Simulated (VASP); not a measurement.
LaBi: relaxation of cell and atoms with PBE

Crystal: LaBi.

```
CELL_PARAMETERS angstrom
4.29415 0.00000 0.00000
0.00000 4.29415 0.00000
0.00000 0.00000 3.52524
ATOMIC_POSITIONS crystal
La 0.00000 0.00000 0.00000
Bi 0.50000 0.50000 0.50000
```

The cell was built by a generator and needn't be a form met in nature.

```
Program                : VASP 6.6.1
Task                   : relaxation of cell and atoms
Functional             : PBE
Potentials or basis    : VASP PAW PBE potentials, release 64 (La, Bi_d)
Cutoff                 : 600 eV
k mesh                 : 10 × 10 × 10
Occupations            : methfessel-paxton, width 0.1 eV
Spin                   : no spin polarisation
Further INCAR settings : ALGO = Normal; EDIFF = 1e-07; IBRION = 2; EDIFFG = -0.005; NSW = 90; ISIF = 3
```

```
Pressure after relaxing : 0.0 GPa
Band gap on the k mesh  : none (metal or under the smearing width)
```

Final structure:
```xyz
2
Lattice="4.2942 0.0000 0.0000 0.0000 4.2942 0.0000 0.0000 0.0000 3.5252" Properties=species:S:1:pos:R:3 pbc="T T T"
La    0.0000    0.0000    0.0000
Bi    2.1471    2.1471    1.7626
```

Levels at points of the mesh, in eV from the Fermi level:
| k point | band 11 | band 12 | band 13 | band 14 | band 15 | band 16 |
| --- | --- | --- | --- | --- | --- | --- |
| (0.00, 0.00, 0.00) | -0.80 | -0.73 | -0.51 | -0.51 | 1.46 | 1.55 |
| (0.50, 0.00, 0.00) | -4.23 | -1.80 | -0.39 | 1.25 | 1.34 | 1.52 |
| (0.50, 0.50, 0.00) | -2.33 | -2.33 | -0.63 | 1.44 | 1.49 | 1.49 |
| (0.00, 0.00, 0.50) | -4.42 | -1.22 | -1.22 | 0.38 | 1.31 | 1.59 |
| (0.50, 0.00, 0.50) | -2.99 | -1.62 | 0.00 | 0.26 | 0.84 | 1.09 |
| (0.50, 0.50, 0.50) | -3.91 | -3.38 | -3.38 | 1.61 | 1.67 | 1.67 |

Wall time 60 s on 1 thread of Intel(R) Xeon(R) 6975P-C (Granite Rapids) (shared host), peak memory 0.35 GiB.

Caveat: the relaxation stopped at its first step, so nothing moved; spin-orbit coupling is left out, which moves the levels of the heavy elements.
